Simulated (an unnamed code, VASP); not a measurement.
SiC: VASP beside the unnamed code

File INCAR:

```
PREC = Accurate
ENCUT = 520
EDIFF = 1E-6
ISMEAR = 0
SIGMA = 0.1
LREAL = F
LASPH = T
NELM = 80
ALGO = Normal
ISIF = 2
LWAVE = F
LCHARG = T
GGA = PE
LELF = T
LVHAR = T
NBANDS = 16
```

Contents of KPOINTS:

```
regular mesh
0
Gamma
  6 6 6
```

File POSCAR:

```
SiC
1.0
    0.0000000000      2.1897595588      2.1897595588
    2.1897595588      2.1897595588      0.0000000000
   -2.1897595588      4.3795191176     -2.1897595588
Si C
2 2
Direct
    0.1250000000      0.1250000000      0.6250000000
    0.6250000000      0.6250000000      0.1250000000
    0.0000000000      0.0000000000      0.0000000000
    0.5000000000      0.5000000000      0.5000000000
```

Input for the unnamed code:

```yaml
crystal:
  lattice:
    - [0.0, 2.1897595588, 2.1897595588]
    - [2.1897595588, 2.1897595588, 0.0]
    - [-2.1897595588, 4.3795191176, -2.1897595588]
  atoms:
    - { symbol: Si, position: [0.125, 0.125, 0.625] }
    - { symbol: Si, position: [0.625, 0.625, 0.125] }
    - { symbol: C, position: [0.0, 0.0, 0.0] }
    - { symbol: C, position: [0.5, 0.5, 0.5] }
basis:
  ecutwfc: 420
kpoints:
  mp_grid: { grid: [6, 6, 6] }
hamiltonian:
  xc: pbe
scf:
  occupations: { method: gaussian, width: 0.1 }
  lower_state_search: "off"
output:
  forces: true
  stress: true
  eigenvalues: true
```

Alike in both runs: task single point; functional PBE; k mesh 6 × 6 × 6; occupations gaussian, width 0.1 eV; no spin polarisation.

|  | VASP | unnamed code |
| --- | --- | --- |
| version | VASP 6.6.1 | unnamed code |
| potentials or method | VASP PAW PBE potentials, release 64 (Si, C) | scalar-relativistic, plane waves, PAW |
| plane-wave cutoff (eV) | 520 | 420 |
| valence electrons in the cell | 16 | 16 |

|  | VASP | unnamed code | unnamed code less VASP |
| --- | --- | --- | --- |
| gap on the k mesh at the Fermi level (eV) | 1.37 | 1.37 | +0.002 |
| least direct gap on the mesh (eV) | 2.42 | 2.42 | +0.003 |
| pressure (GPa) | 0.0 | 0.0 | +0.05 |

Caveats: the run breaks the cell's symmetry a little (VASP). A k mesh can miss the band edges.

Cost of the runs:

- unnamed code: 3.1 s of wall time on 1 thread of an Arm Neoverse N1, started by `dft run input.yaml --threads 1 --pin off --max-ram 2560MiB --backend cpu --events-out ev --progress --plain --runs-dir out`.

Each time is that of a single run on a shared host, so it is rough. A run may also have computed things that aren't shown. The unnamed code was a development build. These times show the scale of the cost.
